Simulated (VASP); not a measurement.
# SiGe in VASP: notebook

One slab, SiGe, is run at these levels: PBE+D3(BJ); tasks: single point.

Everything below comes from runs of VASP 6.6.1. Logs are shortened: lines on timing, memory, paths and dates and some standing lists are left out, and cuts for length are marked.

### Step 1. The slab as given

The cell holds a slab with vacuum, 4 atoms: a = 3.921 Å, b = 3.921 Å, c = 18.676 Å, α = 90.00°, β = 90.00°, γ = 120.00°.

The cell was built by a generator and needn't be a form met in nature.

### Step 2. Single point, PBE+D3(BJ)

The input, INCAR:

```
SYSTEM = SiGe
ALGO = Fast
DIPOL = 0.5 0.5 0.398
EDIFF = 1E-6
ENCUT = 520
GGA = PE
IDIPOL = 3
ISIF = 2
ISMEAR = 0
IVDW = 12
LASPH = .True.
LCHARG = .True.
LDIPOL = .True.
LELF = .True.
LREAL = .False.
LVACPOTAV = .True.
LVHAR = .True.
LWAVE = .False.
NBANDS = 26
NELM = 100
PREC = Accurate
SIGMA = 0.1
```

The input, KPOINTS:

```
k-points
0
Gamma
  9 9 1
  0 0 0
```

The input, POSCAR:

```
SiGe
1.0
    3.9205605378      0.0000000000      0.0000000000
   -1.9602802689      3.3953050228      0.0000000000
    0.0000000000      0.0000000000     18.6764415326
Si Ge
2 2
Direct
    0.3333333333      0.6666666667      0.2724405909
    0.0000000000      1.0000000000      0.5555898598
    0.6666666667      0.3333333333      0.2409452567
    0.3333333333      0.6666666667      0.5240945257
```

Potentials or basis: VASP PAW PBE potentials, release 64 (Si, Ge_d).

Started as:

```
$ cat potpaw_PBE.64/Si/POTCAR potpaw_PBE.64/Ge_d/POTCAR > POTCAR
$ mpirun -np 1 vasp_std > vasp.out
```

OUTCAR:

```text
SYSTEM = SiGe
   EDIFF = 1E-6
   ENCUT = 520
   GGA = PE
   ISIF = 2
   ISMEAR = 0
   IVDW = 12
   LASPH = .True.
   LREAL = .False.
   NELM = 100
   PREC = Accurate
 IVDW          = 12

 ion  position               nearest neighbor table
   1  0.333  0.667  0.272-   3 2.34   3 2.34   3 2.34
   2  0.000  0.000  0.556-   4 2.34   4 2.34   4 2.34
   3  0.667  0.333  0.241-   1 2.34   1 2.34   1 2.34
   4  0.333  0.667  0.524-   2 2.34   2 2.34   2 2.34

  LATTYP: Found a hexagonal cell.
 ALAT       =     3.9205605378
 C/A-ratio  =     4.7637171656

  Lattice vectors:

 A1 = (   3.9205605378,   0.0000000000,   0.0000000000)
 A2 = (  -1.9602802689,   3.3953050228,   0.0000000000)
 A3 = (   0.0000000000,   0.0000000000,  18.6764415326)

Analysis of symmetry for initial positions (statically):
=====================================================================
 Subroutine PRICEL returns:
 Original cell was already a primitive cell.

 Routine SETGRP: Setting up the symmetry group for a
 hexagonal supercell.

 Subroutine GETGRP returns: Found  6 space group operations
 (whereof  6 operations were pure point group operations)
 out of a pool of 24 trial point group operations.

The static configuration has the point symmetry C_3v.

Analysis of symmetry for dynamics (positions and initial velocities):
=====================================================================
 Subroutine PRICEL returns:
 Original cell was already a primitive cell.

 Routine SETGRP: Setting up the symmetry group for a
 hexagonal supercell.

 Subroutine GETGRP returns: Found  6 space group operations
 (whereof  6 operations were pure point group operations)
 out of a pool of 24 trial point group operations.

The dynamic configuration has the point symmetry C_3v.

 Subroutine INISYM returns: Found  6 space group operations
 (whereof  6 operations are pure point group operations),
 and found     1 'primitive' translations

----------------------------------------------------------------------------------------

                                     Primitive cell

  volume of cell :     248.6114

  direct lattice vectors                    reciprocal lattice vectors
     3.920560538  0.000000000  0.000000000     0.255065568  0.147262174  0.000000000
    -1.960280269  3.395305023  0.000000000     0.000000000  0.294524349  0.000000000
     0.000000000  0.000000000 18.676441533     0.000000000  0.000000000  0.053543390

  length of vectors
     3.920560538  3.920560538 18.676441533     0.294524349  0.294524349  0.053543390

  position of ions in fractional coordinates (direct lattice)
     0.333333333  0.666666667  0.272440591
     0.000000000  0.000000000  0.555589860
     0.666666667  0.333333333  0.240945257
     0.333333333  0.666666667  0.524094526

  ion indices of the primitive-cell ions
   primitive index   ion index
                 1           1
                 2           2
                 3           3
                 4           4

----------------------------------------------------------------------------------------

 KPOINTS: k-points

Automatic generation of k-mesh.
 Grid dimensions read from file:
 generate k-points for:    9    9    1

 Generating k-lattice:

  Cartesian coordinates                     Fractional coordinates (reciprocal lattice)
     0.028340619  0.016362464  0.000000000     0.111111111  0.000000000  0.000000000
     0.000000000  0.032724928  0.000000000     0.000000000  0.111111111  0.000000000
     0.000000000  0.000000000  0.053543390     0.000000000  0.000000000  1.000000000

  Length of vectors
     0.032724928  0.032724928  0.053543390

  Shift w.r.t. Gamma in fractional coordinates (k-lattice)
     0.000000000  0.000000000  0.000000000

 Subroutine IBZKPT returns following result:
 ===========================================

 Found     12 irreducible k-points:

 Following reciprocal coordinates:
            Coordinates               Weight
  0.000000  0.000000  0.000000      1.000000
  0.111111 -0.000000  0.000000      6.000000
  0.222222  0.000000  0.000000      6.000000
  0.333333  0.000000  0.000000      6.000000
  0.444444  0.000000  0.000000      6.000000
  0.111111  0.111111  0.000000      6.000000
  0.222222  0.111111  0.000000     12.000000
  0.333333  0.111111  0.000000     12.000000
  0.444444  0.111111  0.000000      6.000000
  0.222222  0.222222  0.000000      6.000000
  0.333333  0.222222  0.000000     12.000000
  0.333333  0.333333  0.000000      2.000000
   k-points           NKPTS =     12   k-points in BZ     NKDIM =     12   number of bands    NBANDS=     26
   number of dos      NEDOS =    301   number of ions     NIONS =      4
   total plane-waves  NPLWV = 126000
   dimension x,y,z NGX =    30 NGY =   30 NGZ =  140
   dimension x,y,z NGXF=    60 NGYF=   60 NGZF=  280
   ions per type =               2   2
   NGX,Y,Z   is equivalent  to a cutoff of  12.72, 12.72, 12.46 a.u.
   NGXF,Y,Z  is equivalent  to a cutoff of  25.44, 25.44, 24.92 a.u.
 SYSTEM =  SiGe
   PREC   = accura    normal or accurate (medium, high low for compatibility)
   ISTART =      0    job   : 0-new  1-cont  2-samecut
   ICHARG =      2    charge: 1-file 2-atom 10-const
   ISPIN  =      1    spin polarized calculation?
   LNONCOLLINEAR =      F non collinear calculations
   LSORBIT =      F    spin-orbit coupling
   LASPH  =      T    aspherical Exc in radial PAW
   ENCUT  =  520.0 eV  38.22 Ry    6.18 a.u.   7.29  7.29 34.73*2*pi/ulx,y,z
   NELM   =    100;   NELMIN=  2; NELMDL= -5     # of ELM steps
   EDIFF  = 0.1E-05   stopping-criterion for ELM
   LREAL  =      F    real-space projection
   EDIFFG = 0.1E-04   stopping-criterion for IOM
   NSW    =      0    number of steps for IOM
   IBRION =     -1    ionic relax: 0-MD 1-quasi-New 2-CG
   NFREE  =      0    steps in history (QN), initial steepest desc. (CG)
   ISIF   =      2    stress and relaxation
   ISYM   =      2    0-nonsym 1-usesym 2-fastsym
   POTIM  = 0.5000    time-step for ionic-motion
   TEBEG  =    0.0;   TEEND  =   0.0 temperature during run
   PSTRESS=    0.0 pullay stress
   NELECT =      36.0000    total number of electrons
   NUPDOWN=      -1.0000    fix difference up-down
   EMIN   =  10.00;   EMAX   =-10.00  energy-range for DOS
   EFERMI =   0.00;   METHOD = LEGACY
   ISMEAR =     0;   SIGMA  =   0.10  broadening in eV -4-tet -1-fermi 0-gaus
   EFERMI_NEDOS =   21; number of points for ismear=-14 and -15
   IALGO  =     68    algorithm
   IMIX   =      4    mixing-type and parameters
     AMIX     =   0.40;   BMIX     =  1.00
     AMIX_MAG =   1.60;   BMIX_MAG =  1.00
  volume/ion in A,a.u.               =      62.15       419.43
  Fermi-wavevector in a.u.,A,eV,Ry     =   0.859677  1.624554 10.055311  0.739045
  Thomas-Fermi vector in A             =   1.977068
   LORBIT       =      0    0 simple, 1 ext, 2 COOP (PROOUT), +10 PAW based schemes
   GGA     = PE    functional components
   LHFCALC =     F    Hartree Fock is set to
   AEXX    =    0.0000 exact exchange contribution
   IVDW    =    12    specifies the selected vdW correction
   LEPSILON=     F    determine dielectric tensor
   LRPA    =     F    only Hartree local field effects (RPA)
 non-spin polarized calculation
 RMM-DIIS sequential band-by-band and
 Gauss-broadening in eV      SIGMA  =   0.10
  energy-cutoff  :      520.00
  volume of cell :      248.61
 maximum number of plane-waves:      6747
 NGX is ok and might be reduce to    30
   NGX = 15   NGY = 15   NGZ = 69

 dipolmoment           0.000000      0.000000     -0.007598 electrons x Angstroem

 number of electron      36.0000010 magnetization

 dipolmoment           0.000000      0.000000      0.008174 electrons x Angstroem

 Free energy of the ion-electron system (eV)
  ---------------------------------------------------
  ext. energy  EPLUGINS =         0.00000000
  ---------------------------------------------------
  free energy    TOTEN  =       -17.55432608 eV

  energy without entropy =      -17.55154683  energy(sigma->0) =      -17.55293645

 E-fermi :  -1.1505     XC(G=0):  -4.4261

 val. band max:       -1.1594889617   @ k =   0.3333   0.3333   0.0000
 cond. band min:      -1.1414760052   @ k =   0.3333   0.3333   0.0000
 fundamental gap:      0.0180129565
 Fermi energy:        -1.1504825349

 k-point     1 :       0.0000    0.0000    0.0000
  band No.  band energies     occupation
      1     -25.5531      2.00000
      2     -25.5525      2.00000
      3     -25.5214      2.00000
      4     -25.5214      2.00000
      5     -25.5203      2.00000
      6     -25.5203      2.00000
[... 18 lines left out ...]
     25       2.3837      0.00000
     26       2.3837      0.00000

 k-point     2 :       0.1111   -0.0000    0.0000
  band No.  band energies     occupation
      1     -25.5523      2.00000
      2     -25.5518      2.00000
      3     -25.5219      2.00000
      4     -25.5214      2.00000
      5     -25.5208      2.00000
      6     -25.5203      2.00000
[... 18 lines left out ...]
     25       2.8930      0.00000
     26       2.9090      0.00000

 k-point     3 :       0.2222    0.0000    0.0000
  band No.  band energies     occupation
      1     -25.5505      2.00000
      2     -25.5499      2.00000
      3     -25.5231      2.00000
      4     -25.5220      2.00000
      5     -25.5214      2.00000
      6     -25.5204      2.00000
[... 18 lines left out ...]
     25       4.1211      0.00000
     26       4.2520      0.00000

 k-point     4 :       0.3333    0.0000    0.0000
  band No.  band energies     occupation
      1     -25.5484      2.00000
      2     -25.5478      2.00000
      3     -25.5244      2.00000
      4     -25.5233      2.00000
      5     -25.5215      2.00000
      6     -25.5204      2.00000
[... 18 lines left out ...]
     25       4.7042      0.00000
     26       5.3035      0.00000

 k-point     5 :       0.4444    0.0000    0.0000
  band No.  band energies     occupation
      1     -25.5471      2.00000
      2     -25.5465      2.00000
      3     -25.5253      2.00000
      4     -25.5242      2.00000
      5     -25.5215      2.00000
      6     -25.5205      2.00000
[... 18 lines left out ...]
     25       5.3053      0.00000
     26       5.5610      0.00000

 k-point     6 :       0.1111    0.1111    0.0000
  band No.  band energies     occupation
      1     -25.5510      2.00000
      2     -25.5505      2.00000
      3     -25.5227      2.00000
      4     -25.5216      2.00000
      5     -25.5215      2.00000
      6     -25.5204      2.00000
[... 18 lines left out ...]
     25       3.5578      0.00000
     26       4.2519      0.00000

 k-point     7 :       0.2222    0.1111    0.0000
  band No.  band energies     occupation
      1     -25.5490      2.00000
      2     -25.5485      2.00000
      3     -25.5238      2.00000
      4     -25.5228      2.00000
      5     -25.5216      2.00000
      6     -25.5205      2.00000
[... 18 lines left out ...]
     25       3.8920      0.00000
     26       4.0159      0.00000

 k-point     8 :       0.3333    0.1111    0.0000
  band No.  band energies     occupation
      1     -25.5473      2.00000
      2     -25.5467      2.00000
      3     -25.5249      2.00000
      4     -25.5238      2.00000
      5     -25.5217      2.00000
      6     -25.5207      2.00000
[... 18 lines left out ...]
     25       4.4714      0.00000
     26       4.9390      0.00000

 k-point     9 :       0.4444    0.1111    0.0000
  band No.  band energies     occupation
      1     -25.5466      2.00000
      2     -25.5461      2.00000
      3     -25.5253      2.00000
      4     -25.5242      2.00000
      5     -25.5218      2.00000
      6     -25.5207      2.00000
[... 18 lines left out ...]
     25       4.8773      0.00000
     26       5.1717      0.00000

 k-point    10 :       0.2222    0.2222    0.0000
  band No.  band energies     occupation
      1     -25.5473      2.00000
      2     -25.5468      2.00000
      3     -25.5246      2.00000
      4     -25.5235      2.00000
      5     -25.5220      2.00000
      6     -25.5209      2.00000
[... 18 lines left out ...]
     25       3.9663      0.00000
     26       4.0426      0.00000

 k-point    11 :       0.3333    0.2222    0.0000
  band No.  band energies     occupation
      1     -25.5461      2.00000
      2     -25.5456      2.00000
      3     -25.5250      2.00000
      4     -25.5239      2.00000
      5     -25.5223      2.00000
      6     -25.5213      2.00000
[... 18 lines left out ...]
     25       4.5776      0.00000
     26       5.4232      0.00000

 k-point    12 :       0.3333    0.3333    0.0000
  band No.  band energies     occupation
      1     -25.5457      2.00000
      2     -25.5451      2.00000
      3     -25.5249      2.00000
      4     -25.5238      2.00000
      5     -25.5227      2.00000
      6     -25.5216      2.00000
[... 18 lines left out ...]
     25       5.3455      0.00000
     26       5.3839      0.00000

------------------------ aborting loop because EDIFF is reached ----------------------------------------

 Edisp (eV)   -0.80058

 E8    (eV) :    -0.3522

  FORCE on cell =-STRESS in cart. coord.  units (eV):
  Direction    XX          YY          ZZ          XY          YZ          ZX
  --------------------------------------------------------------------------------------
  -------------------------------------------------------------------------------------
  Total      -0.11755    -0.11755    -0.64889    -0.00000     0.00000     0.00000
  in kB      -0.75757    -0.75757    -4.18177    -0.00000     0.00000     0.00000
  external pressure =       -1.90 kB  Pullay stress =        0.00 kB

 VOLUME and BASIS-vectors are now :
 -----------------------------------------------------------------------------
  energy-cutoff  :      520.00
  volume of cell :      248.61
      direct lattice vectors                 reciprocal lattice vectors
     3.920560538  0.000000000  0.000000000     0.255065568  0.147262174  0.000000000
    -1.960280269  3.395305023  0.000000000     0.000000000  0.294524349  0.000000000
     0.000000000  0.000000000 18.676441533     0.000000000  0.000000000  0.053543390

 POSITION                                       TOTAL-FORCE (eV/Angst)
 -----------------------------------------------------------------------------------
     -0.00000      2.26354      5.08822         0.000000      0.000000      0.087696
      0.00000      0.00000     10.37644        -0.000000      0.000000     -0.035015
      1.96028      1.13177      4.50000         0.000000     -0.000000      0.035646
     -0.00000      2.26354      9.78822        -0.000000      0.000000     -0.088327
 -----------------------------------------------------------------------------------
    total drift:                               -0.000002      0.000001     -0.001840

  FREE ENERGIE OF THE ION-ELECTRON SYSTEM (eV)
  ---------------------------------------------------
  free  energy   TOTEN  =       -18.3549022205 eV

  energy  without entropy=      -18.3521229676  energy(sigma->0) =      -18.35351259

 vacuum level on the upper side and lower side of the slab         3.437         3.326
```

Run time: 2.4 min. Hardware: 1 thread of Intel Xeon Platinum 8488C (Sapphire Rapids), shared host; peak memory 0.37 GiB.

What came out:

```yaml
Free_energy: -18.3549 eV
Largest_force: 0.088 eV/Å
Band_gap_on_the_k_mesh: 0.02 eV, direct
Dispersion_energy_per_atom: -0.200 eV
Ionisation_potential_of_the_upper_face: 4.60 eV
```

Forces on the atoms (eV/Å):
```
Si   0.000  0.000  0.088
Si   0.000  0.000 -0.035
Ge   0.000  0.000  0.036
Ge   0.000  0.000 -0.088
```

### Step 3. Single point, PBE+D3(BJ)

The input, INCAR:

```
SYSTEM = SiGe
ALGO = Fast
DIPOL = 0.5 0.5 0.414
EDIFF = 1E-6
ENCUT = 520
GGA = PE
IDIPOL = 3
ISIF = 2
ISMEAR = 0
IVDW = 12
LASPH = .TRUE.
LCHARG = .FALSE.
LDIPOL = .TRUE.
LREAL = .FALSE.
LWAVE = .FALSE.
NBANDS = 26
NELM = 100
PREC = Accurate
SIGMA = 0.1
```

The input, KPOINTS:

```
k-points
0
G
  9 9 1
  0 0 0
```

The input, POSCAR:

```
SiGe
1.0
    3.9205605378      0.0000000000      0.0000000000
   -1.9602802689      3.3953050228      0.0000000000
    0.0000000000      0.0000000000     18.6764415326
Si Ge
2 2
Direct
    0.3333333333      0.6666666667      0.2724405909
    0.5000000000      1.0000000000      0.5877158940
    0.6666666667      0.3333333333      0.2409452567
    0.8333333333      0.6666666667      0.5562205599
```

Potentials or basis: VASP PAW PBE potentials, release 64 (Si, Ge_d).

Started as:

```
$ cat potpaw_PBE.64/Si/POTCAR potpaw_PBE.64/Ge_d/POTCAR > POTCAR
$ mpirun -np 1 vasp_std > vasp.out
```

It took 4.3 min on 1 thread of Intel Xeon Platinum 8488C (Sapphire Rapids), shared host; peak memory 0.42 GiB.

The run converged. Its results:

| Quantity | Value |
| --- | --- |
| Free energy | -18.2977 eV |
| Largest force | 0.034 eV/Å |
| Band gap on the k mesh | 0.08 eV, direct |
| Dispersion energy per atom | -0.191 eV |

Forces on the atoms (eV/Å):
```
Si   0.000  0.001  0.032
Si   0.000  0.000 -0.025
Ge   0.000  0.000  0.026
Ge   0.000 -0.001 -0.034
```

Levels at points of the mesh, in eV from the valence-band top:
```
           k point  band 16  band 17  band 18  band 19  band 20  band 21
(0.00, 0.00, 0.00)    -0.76    -0.75    -0.75     1.32     1.32     2.17
```
